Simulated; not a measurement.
Input of a run:

Contents of input.yaml:

```yaml
crystal:
  lattice:
    - [3.00939, 0.0, 0.0]
    - [0.0, 3.00939, 0.0]
    - [0.0, 0.0, 3.68042]
  atoms:
    - { symbol: Ti, position: [0.0, 0.0, 0.0] }
    - { symbol: O, position: [0.0, 0.0, 0.5] }
hamiltonian:
  xc: pbe
  pseudopotentials: { kind: paw }
kpoints:
  mp_grid: { grid: [9, 9, 7] }
scf:
  occupations: { method: fermi_dirac, width: 0.05 }
output:
  forces: true
  stress: true
  eigenvalues: true
relax:
  f_tol: 0.01
  max_steps: 40
  cell: { stress_tol: 0.05 }
```

Potentials or basis: built-in PAW.

The run is started by

```bash
$ dft run input.yaml --threads 2 --pin off --max-ram 5632MiB --backend cpu --events-out ev --progress --plain --runs-dir out
```

Predict the band gap on the k mesh.

none (metal or under the smearing width).

What does it give for the relaxed volume?

16.73 Å³/atom.

Predict the space group after relaxing (to 0.05 Å).

P4/mmm (No. 123).

Predict the relaxed cell.

a = 3.015 Å, b = 3.015 Å, c = 3.680 Å, α = 90.00°, β = 90.00°, γ = 90.00°.

Final structure:
```
Ti O
1.0
     3.01522    0.00000    0.00000
     0.00000    3.01522    0.00000
     0.00000    0.00000    3.68025
Ti O
1 1
Direct
  0.00000 0.00000 0.00000
  0.00000 0.00000 0.50000
```

Caveat: the pressure holds a Pulay correction of +0.3 GPa for the finite cutoff; semilocal functionals often make such compounds metallic where correlation or magnetic order opens a gap, which also shifts bond lengths.

Timing: the PBE cell relaxation behind this (2 atoms in its input) took 3.9 s (wall time) on 2 threads of Arm Neoverse V2, with a peak memory of 0.32 GiB. The host was shared, so the time is rough. The program was a development build.
